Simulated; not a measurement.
# How far is PAW off for RbCl?

```xyz
2
Lattice="0.0000 3.7053 3.7053 3.7053 0.0000 3.7053 3.7053 3.7053 0.0000" Properties=species:S:1:pos:R:3 pbc="T T T"
Rb    0.0000    0.0000    0.0000
Cl    1.8527    1.8527    1.8527
```

Atoms are numbered in the order listed.

The structure comes from a relaxation in the same program, started in the zincblende type, and has space group F-43m. Whether it is a known phase or the ground state wasn't checked.

All numbers are computed: DFT, PBE, PAW with the program's default frozen-core files, scalar-relativistic; DFT, PBE, all-electron PAW with datasets made for the crystal, scalar-relativistic; DFT, PBE, all-electron LAPW, scalar-relativistic.

For PAW: a Γ-centred 11×11×11 k mesh, Fermi–Dirac smearing of 0.05 eV, cutoff 420 eV, no spin polarisation. The crystal-made all-electron datasets (AE datasets) take a cutoff of 200 eV at this cell. LAPW targets a basis error of 0.5 meV/atom. The runs share mesh, smearing and spin set-up. Plane-wave (PAW) pressures include the program's estimate of the Pulay term.

Stress and pressure are positive in compression.

Levels count from the top of the valence band.

```tsv
quantity	PAW	AE datasets	LAPW
pressure (GPa)	0.04	0.04	0.04
band gap (eV)	4.460	4.460	4.460
highest filled level at W (eV)	0.000	0.000	0.000
lowest empty level at W (eV)	6.519	6.519	6.519
highest filled level at Γ (eV)	-0.120	-0.120	-0.120
lowest empty level at Γ (eV)	4.460	4.460	4.460
highest filled level at X (eV)	0.000	0.000	0.000
lowest empty level at X (eV)	6.428	6.428	6.428
```

Run times: 3 timed runs behind this (inputs of 2 atoms) took 11 to 17 s of wall time each, on one thread (processor not recorded). The program was a development build.
